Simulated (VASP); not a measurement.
Input of a VASP 6.6.1 run:

File run.py:

```python
from ase.calculators.vasp import Vasp
from ase.eos import EquationOfState
from ase.io import Trajectory
from ase.io import read
from ase.units import GPa

atoms = read('AgAu.cif', primitive_cell=True, subtrans_included=False)
calc = Vasp(
    directory='calc',
    xc='pbesol',
    pp='PBE',
    setups='minimal',
    prec='Accurate',
    encut=500,
    ediff=1e-06,
    ismear=1,
    sigma=0.2,
    lreal=False,
    lasph=True,
    nelm=60,
    algo='Fast',
    isif=2,
    lwave=False,
    lcharg=False,
    ivdw=13,
    kpts=[9, 9, 9],
    gamma=True,
)
atoms.calc = calc
cell = atoms.cell.copy()
volumes, energies = [], []
traj = Trajectory('eos.traj', 'w')
for x in [0.94, 0.96, 0.98, 1.0, 1.02, 1.04, 1.06]:
    atoms.set_cell(cell * x ** (1 / 3), scale_atoms=True)
    volumes.append(atoms.get_volume())
    energies.append(atoms.get_potential_energy())
    traj.write(atoms)
    print(f'{x:5.2f} {volumes[-1]:12.5f} {energies[-1]:14.6f}')

v0, e0, B = EquationOfState(volumes, energies, eos='birchmurnaghan').fit()
print(f'V0 = {v0:.4f} A^3, E0 = {e0:.6f} eV, B = {B / GPa:.2f} GPa')
```

The input AgAu.cif:

```cif
data_AgAu
_cell_length_a 5.16755426
_cell_length_b 5.16755426
_cell_length_c 5.16755426
_cell_angle_alpha 90.00000000
_cell_angle_beta 90.00000000
_cell_angle_gamma 90.00000000
_space_group_name_H-M_alt 'Fm-3m'
_space_group_name_Hall '-F 4 2 3'
_space_group_IT_number 225
loop_
_space_group_symop_operation_xyz
'x,y,z'
'-x,-y,-z'
'-y,x,z'
'y,-x,-z'
'-x,-y,z'
'x,y,-z'
'y,-x,z'
'-y,x,-z'
'x,-y,-z'
'-x,y,z'
'-y,-x,-z'
'y,x,z'
'-x,y,-z'
'x,-y,z'
'y,x,-z'
'-y,-x,z'
'z,x,y'
'-z,-x,-y'
'z,-y,x'
'-z,y,-x'
'z,-x,-y'
'-z,x,y'
'z,y,-x'
'-z,-y,x'
'-z,x,-y'
'z,-x,y'
'-z,-y,-x'
'z,y,x'
'-z,-x,y'
'z,x,-y'
'-z,y,x'
'z,-y,-x'
'y,z,x'
'-y,-z,-x'
'x,z,-y'
'-x,-z,y'
'-y,z,-x'
'y,-z,x'
'-x,z,y'
'x,-z,-y'
'-y,-z,x'
'y,z,-x'
'-x,-z,-y'
'x,z,y'
'y,-z,-x'
'-y,z,x'
'x,-z,y'
'-x,z,-y'
'x,y+1/2,z+1/2'
'-x,-y+1/2,-z+1/2'
'-y,x+1/2,z+1/2'
'y,-x+1/2,-z+1/2'
'-x,-y+1/2,z+1/2'
'x,y+1/2,-z+1/2'
'y,-x+1/2,z+1/2'
'-y,x+1/2,-z+1/2'
'x,-y+1/2,-z+1/2'
'-x,y+1/2,z+1/2'
'-y,-x+1/2,-z+1/2'
[... 41 lines left out ...]
'-x+1/2,-y,z+1/2'
'x+1/2,y,-z+1/2'
'y+1/2,-x,z+1/2'
'-y+1/2,x,-z+1/2'
'x+1/2,-y,-z+1/2'
'-x+1/2,y,z+1/2'
'-y+1/2,-x,-z+1/2'
'y+1/2,x,z+1/2'
'-x+1/2,y,-z+1/2'
'x+1/2,-y,z+1/2'
'y+1/2,x,-z+1/2'
'-y+1/2,-x,z+1/2'
'z+1/2,x,y+1/2'
'-z+1/2,-x,-y+1/2'
'z+1/2,-y,x+1/2'
'-z+1/2,y,-x+1/2'
'z+1/2,-x,-y+1/2'
'-z+1/2,x,y+1/2'
'z+1/2,y,-x+1/2'
'-z+1/2,-y,x+1/2'
'-z+1/2,x,-y+1/2'
'z+1/2,-x,y+1/2'
'-z+1/2,-y,-x+1/2'
'z+1/2,y,x+1/2'
'-z+1/2,-x,y+1/2'
'z+1/2,x,-y+1/2'
'-z+1/2,y,x+1/2'
'z+1/2,-y,-x+1/2'
'y+1/2,z,x+1/2'
'-y+1/2,-z,-x+1/2'
'x+1/2,z,-y+1/2'
'-x+1/2,-z,y+1/2'
'-y+1/2,z,-x+1/2'
'y+1/2,-z,x+1/2'
'-x+1/2,z,y+1/2'
'x+1/2,-z,-y+1/2'
'-y+1/2,-z,x+1/2'
'y+1/2,z,-x+1/2'
'-x+1/2,-z,-y+1/2'
'x+1/2,z,y+1/2'
'y+1/2,-z,-x+1/2'
'-y+1/2,z,x+1/2'
'x+1/2,-z,y+1/2'
'-x+1/2,z,-y+1/2'
'x+1/2,y+1/2,z'
'-x+1/2,-y+1/2,-z'
'-y+1/2,x+1/2,z'
'y+1/2,-x+1/2,-z'
'-x+1/2,-y+1/2,z'
'x+1/2,y+1/2,-z'
'y+1/2,-x+1/2,z'
'-y+1/2,x+1/2,-z'
'x+1/2,-y+1/2,-z'
'-x+1/2,y+1/2,z'
'-y+1/2,-x+1/2,-z'
'y+1/2,x+1/2,z'
'-x+1/2,y+1/2,-z'
'x+1/2,-y+1/2,z'
'y+1/2,x+1/2,-z'
'-y+1/2,-x+1/2,z'
'z+1/2,x+1/2,y'
'-z+1/2,-x+1/2,-y'
'z+1/2,-y+1/2,x'
'-z+1/2,y+1/2,-x'
'z+1/2,-x+1/2,-y'
'-z+1/2,x+1/2,y'
'z+1/2,y+1/2,-x'
'-z+1/2,-y+1/2,x'
'-z+1/2,x+1/2,-y'
'z+1/2,-x+1/2,y'
'-z+1/2,-y+1/2,-x'
'z+1/2,y+1/2,x'
'-z+1/2,-x+1/2,y'
'z+1/2,x+1/2,-y'
'-z+1/2,y+1/2,x'
'z+1/2,-y+1/2,-x'
'y+1/2,z+1/2,x'
'-y+1/2,-z+1/2,-x'
'x+1/2,z+1/2,-y'
'-x+1/2,-z+1/2,y'
'-y+1/2,z+1/2,-x'
'y+1/2,-z+1/2,x'
'-x+1/2,z+1/2,y'
'x+1/2,-z+1/2,-y'
'-y+1/2,-z+1/2,x'
'y+1/2,z+1/2,-x'
'-x+1/2,-z+1/2,-y'
'x+1/2,z+1/2,y'
'y+1/2,-z+1/2,-x'
'-y+1/2,z+1/2,x'
'x+1/2,-z+1/2,y'
'-x+1/2,z+1/2,-y'
loop_
_atom_site_label
_atom_site_type_symbol
_atom_site_symmetry_multiplicity
_atom_site_Wyckoff_symbol
_atom_site_fract_x
_atom_site_fract_y
_atom_site_fract_z
_atom_site_occupancy
Ag1 Ag 4 b 0.5000000000 0.0000000000 0.0000000000 1
Au1 Au 4 a 0.0000000000 0.0000000000 0.0000000000 1
```

Potentials or basis: VASP PAW PBE potentials, release 64 (Ag, Au).

Run with:

```bash
$ python run.py
```

**Question.** Estimate the bulk modulus.

**Answer.** 117 GPa (rough).

**Question.** What does it give for the equilibrium volume?

**Answer.** 19.01 Å³/atom (rough: see the caveat).

Energy against volume, from the lowest point:
```csv
volume (Å³/atom),energy (meV/atom)
16.214,204.40
16.559,146.83
16.904,100.24
17.249,63.32
17.594,34.91
17.939,14.07
18.284,0.00
```

Caveat: the minimum lies near or beyond the end of the volumes run; the PAW data sets were made with another functional, which shifts forces and pressure a little. The run has no spin-orbit coupling, so splittings on Au are missing.

Cost: the PBEsol+D4 equation of state behind this (2 atoms in its input) took 98 s of wall time on one MPI rank of Intel Xeon Platinum 8488C (Sapphire Rapids). The host was shared, so the time is rough.
